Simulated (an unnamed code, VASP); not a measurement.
# Mn in VASP and in the unnamed code

```xyz
2
Lattice="0.0000 2.4417 2.4417 2.4417 0.0000 2.4417 2.4417 2.4417 0.0000" Properties=species:S:1:pos:R:3 pbc="T T T"
Mn    0.6104    0.6104    0.6104
Mn    4.2730    4.2730    4.2730
```

The cell was built by a generator and needn't be a form met in nature.

Alike in both runs: functional PBEsol; k mesh 11 × 11 × 11; occupations fermi-dirac, width 0.1 eV; no spin polarisation.

The unnamed code relaxed the structure, and its values are those at the end. VASP's run is a single point on that final structure, the one shown.

|  | VASP | unnamed code |
| --- | --- | --- |
| version | VASP 6.6.1 | unnamed code |
| potentials or method | VASP PAW PBE potentials, release 64 (Mn_pv) | plane waves (420 eV) with PAW, scalar-relativistic |
| plane-wave cutoff (eV) | 520 | 420 |
| valence electrons in the cell | 26 | 30 |

```csv
,VASP,unnamed code,unnamed code less VASP
pressure (GPa),0.6,0.0,-0.61
```

With one functional, cell and mesh, what is left measures potentials, basis and numerics. The two sets of potentials don't hold the same shells in valence. The unnamed code warned: «pseudo_functional_mismatch».

Caveats: the PAW data sets were made with another functional, which shifts forces and pressure a little (VASP); the run has no spin polarisation. Spin polarisation is off, so any magnetic state and its effect on volume and gap are missing.
